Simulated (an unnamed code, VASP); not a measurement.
**Cross-check of CaO between VASP and the unnamed code**

Wanted: the spread between two codes on one cell, functional and k mesh. The cell is taken from a series of runs on this material, whose earlier steps may have relaxed, scaled, displaced or heated it; both programs get it as it stands.

Method: plane waves, with VASP 6.6.1 beside it; HSE06, in the unnamed code.

## 1. The structure

The structure is tetragonal, space group I4/mmm (No. 139). The conventional cell has a = 3.472 Å, b = 3.472 Å, c = 4.698 Å, α = 90.00°, β = 90.00°, γ = 90.00°. Nearest to Ca lie 6 O at 2.35 to 2.45 Å. O has 6 Ca at 2.35 to 2.45 Å nearest. Farther neighbours and most contacts between anions are not listed.

## 2. VASP: single point, HSE06

A single point takes one fixed geometry, so differences don't come from the geometry; what else differs is listed under the comparison.

Lines of VASP's logs that name or quote its potential files are left out.

The run reads the wave functions of an earlier VASP run, which isn't shown here.

Input file INCAR:

```
SYSTEM = CaO
PREC = Accurate
ENCUT = 520
EDIFF = 1E-06
NELM = 100
ISMEAR = -1
SIGMA = 0.02
LREAL = .FALSE.
ALGO = Normal
LHFCALC = .TRUE.
AEXX = 0.25
GGA = PE
HFSCREEN = 0.208
LASPH = .TRUE.
NBANDS = 22
PRECFOCK = Fast
LORBIT = 11
LWAVE = .FALSE.
LCHARG = .FALSE.
KPAR = 8
ISIF = 2
```

Input file POSCAR:

```
CaO
1.0
    3.4717272700      0.0000000000      0.0000000000
    0.0000000000      3.4717272700      0.0000000000
    0.0000000000      0.0000000000      4.6975286216
Ca O
2 2
Direct
    0.0000000000      0.0000000000      0.0000000000
    0.5000000000      0.5000000000      0.5000000000
    0.0000000000      0.0000000000      0.5000000000
    0.5000000000      0.5000000000      0.0000000000
```

Input file KPOINTS:

```
Automatic mesh
0
Gamma
6 6 4
0 0 0
```

The projector-augmented-wave data sets are Ca_sv and O (PBE family, release 64).

The run is started by

```sh
mpirun -np 8 vasp_std
```

Numbers of over 12 decimals in the logs are rounded to 6 here.

The program printed:

```text
[banner, memory and clock lines left out]
running    8 mpi-ranks, on    1 nodes
 distrk:  each k-point on    1 cores,    8 groups
 distr:  one band on    1 cores,    1 groups

 POSCAR found type information on POSCAR CaO
 POSCAR found :  2 types and       4 ions
|                                                                             |
|           W    W    AA    RRRRR   N    N  II  N    N   GGGG   !!!           |
|           W    W   A  A   R    R  NN   N  II  NN   N  G    G  !!!           |
|           W    W  A    A  R    R  N N  N  II  N N  N  G       !!!           |
|           W WW W  AAAAAA  RRRRR   N  N N  II  N  N N  G  GGG   !            |
|           WW  WW  A    A  R   R   N   NN  II  N   NN  G    G                |
|           W    W  A    A  R    R  N    N  II  N    N   GGGG   !!!           |
|                                                                             |
|     For optimal performance we recommend to set                             |
|       NCORE = 2 up to number-of-cores-per-socket                            |
|     NCORE specifies how many cores store one orbital (NPAR=cpu/NCORE).      |
|     This setting can greatly improve the performance of VASP for DFT.       |
|     The default, NCORE=1 might be grossly inefficient on modern             |
|     multi-core architectures or massively parallel machines. Do your        |
|     Unfortunately you need to use the default for GW and RPA                |
|     calculations (for HF NCORE is supported but not extensively tested      |
|     yet).                                                                   |
|                                                                             |

 LDA part: xc-table for (Slater+PW92), standard interpolation
 found WAVECAR, reading the header
 POSCAR, INCAR and KPOINTS ok, starting setup
 FFT: planning ... GRIDC
 FFT: planning ... GRID_SOFT
 FFT: planning ... GRID
 reading WAVECAR
 the WAVECAR file was read successfully
 initial charge from wavefunction
 entering main loop
       N       E                     dE             d eps       ncg     rms          rms(c)
DAV:   1    -0.297239533172E+02   -0.29724E+02   -0.83874E-01  1454   0.764E+00    0.694E-01
DAV:   2    -0.297210992439E+02    0.28541E-02   -0.70310E-02  1740   0.227E+00    0.424E-01
DAV:   3    -0.297176501882E+02    0.34491E-02   -0.14500E-02  1618   0.101E+00    0.315E-01
DAV:   4    -0.297169957902E+02    0.65440E-03   -0.22538E-03  1894   0.354E-01    0.192E-01
DAV:   5    -0.297165856071E+02    0.41018E-03   -0.71577E-04  1910   0.185E-01    0.852E-02
DAV:   6    -0.297164981297E+02    0.87477E-04   -0.78577E-05  1598   0.766E-02    0.456E-02
DAV:   7    -0.297164622863E+02    0.35843E-04   -0.25664E-05  2002   0.411E-02    0.292E-02
DAV:   8    -0.297164542608E+02    0.80254E-05   -0.87821E-06  1590   0.239E-02    0.182E-02
DAV:   9    -0.297164521970E+02    0.20638E-05   -0.26049E-06  1334   0.134E-02    0.104E-02
DAV:  10    -0.297164519106E+02    0.28639E-06   -0.69328E-07   960   0.797E-03
   1 F= -.29716452E+02 E0= -.29716452E+02  d E =-.255867E-11
```

From OUTCAR (step 2):

```text
ion  position               nearest neighbor table
   1  0.000  0.000  0.000-   3 2.35   3 2.35   4 2.45   4 2.45   4 2.45   4 2.45
   2  0.500  0.500  0.500-   4 2.35   4 2.35   3 2.45   3 2.45   3 2.45   3 2.45
   3  0.000  0.000  0.500-   1 2.35   1 2.35   2 2.45   2 2.45   2 2.45   2 2.45
   4  0.500  0.500  0.000-   2 2.35   2 2.35   1 2.45   1 2.45   1 2.45   1 2.45

  LATTYP: Found a simple tetragonal cell.
 ALAT       =     3.4717272700
 C/A-ratio  =     1.3530811196

 Subroutine GETGRP returns: Found 16 space group operations
 (whereof 16 operations were pure point group operations)

The static configuration has the point symmetry D_4h.

 Found     30 irreducible k-points:

   k-points           NKPTS =     30   k-points in BZ     NKDIM =    144   number of bands    NBANDS=     22

   dimension x,y,z NGX =    28 NGY =   28 NGZ =   36
   dimension x,y,z NGXF=    56 NGYF=   56 NGZF=   72

   ENCUT  =  520.0 eV  38.22 Ry    6.18 a.u.   6.46  6.46  8.73*2*pi/ulx,y,z

   NELECT =      32.0000    total number of electrons

 k-points in reciprocal lattice and weights: Automatic mesh
   0.00000000  0.00000000  0.00000000       0.007
   0.16666667  0.00000000  0.00000000       0.028
   0.33333333  0.00000000  0.00000000       0.028
   0.50000000  0.00000000  0.00000000       0.014
   0.16666667  0.16666667  0.00000000       0.028
   0.33333333  0.16666667  0.00000000       0.056
   0.50000000  0.16666667  0.00000000       0.028
   0.33333333  0.33333333  0.00000000       0.028
   0.50000000  0.33333333  0.00000000       0.028
[...]
0.50000000  0.33333333  0.50000000       0.028
   0.50000000  0.50000000  0.50000000       0.007

  exchange ACFDT corr.  =         0.00000000  see jH, gK, PRB 81, 115126

 average (electrostatic) potential at core
       1 -39.2604       2 -39.2604       3 -63.9865       4 -63.9865

 E-fermi :   1.6671

 k-point     1 :       0.0000    0.0000    0.0000
  band No.  band energies     occupation
    ...
     12       0.6888      2.00000
     13       0.6888      2.00000
     14       1.1636      2.00000
     15       1.1636      2.00000
     16       1.2328      2.00000
     17       6.3780      0.00000
     18       7.1770      0.00000
     19       9.2270      0.00000
     20       9.2270      0.00000
     21       9.5382      0.00000
    ...

 k-point     2 :       0.1667    0.0000    0.0000
  band No.  band energies     occupation
    ...
     12       0.2047      2.00000
     13       0.5126      2.00000
     14       0.5295      2.00000
     15       0.8894      2.00000
     16       1.1189      2.00000
     17       7.1155      0.00000
     18       8.0381      0.00000
     19       9.0576      0.00000
     20       9.4503      0.00000
     21      10.0325      0.00000
    ...

 k-point     3 :       0.3333    0.0000    0.0000
  band No.  band energies     occupation
    ...
     12      -0.4704      2.00000
     13       0.1241      2.00000
     14       0.1966      2.00000
     15       0.3823      2.00000
     16       0.8101      2.00000
     17       8.7857      0.00000
     18       8.9832      0.00000
     19       9.6521      0.00000
     20      10.0822      0.00000
     21      10.4389      0.00000
    ...

  Total       -1.3659737     -1.3659737      1.1063241      0.0000000      0.0000000      0.0000000
  in kB      -38.6538074    -38.6538074     31.3063414      0.0000000      0.0000000      0.0000000
  external PRESSURE =     -15.3337578 kB  Pullay stress =       0.0000000 kB

  energy-cutoff  :      520.00
  volume of cell :       56.62
      direct lattice vectors                 reciprocal lattice vectors
     3.471727270  0.000000000  0.000000000     0.288041059  0.000000000  0.000000000
     0.000000000  3.471727270  0.000000000     0.000000000  0.288041059  0.000000000
     0.000000000  0.000000000  4.697528622     0.000000000  0.000000000  0.212877894

 POSITION                                       TOTAL-FORCE (eV/Angst)
 -----------------------------------------------------------------------------------
      0.00000      0.00000      0.00000        -0.000000      0.000000      0.000000
      1.73586      1.73586      2.34876        -0.000000      0.000000      0.000000
      0.00000      0.00000      2.34876         0.000000      0.000000      0.000000
      1.73586      1.73586      0.00000         0.000000      0.000000      0.000000
 -----------------------------------------------------------------------------------
    total drift:                               -0.000000     -0.000002      0.000001

  FREE ENERGIE OF THE ION-ELECTRON SYSTEM (eV)
  ---------------------------------------------------
  free  energy   TOTEN  =       -29.7164519106 eV

  energy  without entropy=      -29.7164519106  energy(sigma->0) =      -29.71645191

 total charge
# of ion       s       p       d       tot
------------------------------------------
    1        2.036   5.884   0.252   8.172
    2        2.036   5.884   0.252   8.172
    3        1.552   3.481   0.000   5.033
    4        1.552   3.481   0.000   5.033
--------------------------------------------------
tot          7.176  18.730   0.504  26.409

[... 3 further parts left out ...]
```

The run ends at a pressure of -1.53 GPa.

(Part 1 of 2 ends here.)

[Lines on the potential files, build, host, timing and source positions are cut from VASP's logs without a mark.]

[Logs are printed without paths, hosts, clocks, repeated set-up lines and the standing remarks that a program may print on its own settings, such as how far it seeks lower states.]

[Hosts, paths, dates, database ids (printed as entryN), source tags and the programs' standing remarks are cut or masked in the printed files.]

[VASP runs that did not converge can be left out without a line of their own.]
